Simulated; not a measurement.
SiAs, a known structure type with other elements, at an estimated volume

```
CELL_PARAMETERS angstrom
0.00000 2.64276 2.64276
2.64276 0.00000 2.64276
2.64276 2.64276 0.00000
ATOMIC_POSITIONS crystal
Si 0.00000 0.00000 0.00000
As 0.25000 0.25000 0.25000
```

Single point with r2SCAN, no spin polarisation. Cutoff 500 eV, PAW datasets, 11×11×11 Γ-centred k mesh, fermi-dirac filling (width 0.1 eV).

What does the stress say?

The pressure is 16.4 GPa (compression positive), so with the atoms held at these fractions the cell would first expand.

What is the formation energy?

0.56 eV an atom against the elements' usual phases (free molecules for gases, crystals otherwise, with no correction for O₂ or N₂), so at this geometry it isn't bound against them. Relaxing would lower it.

What happens at the Fermi level?

It is a metal, with about 1.4 states/eV a cell as the mean within 0.25 eV of the Fermi level, mostly Si p (34 %), As p (23 %) and Si s (19 %).

Which element gives electrons and which takes them?

Bader charges in e: Si +1.52, As -1.52. In the mean Si gives up most and As takes most.

Origin: a known structure type with other elements, at an estimated volume, so it need not be a known compound. Caveats: many states at the Fermi level without spin polarisation, so a magnetic state may lie lower; atoms or cell far from equilibrium.

Cost: the run behind this (2 atoms in its input) took 32 s of wall time on one thread (processor not recorded). The program was a development build.
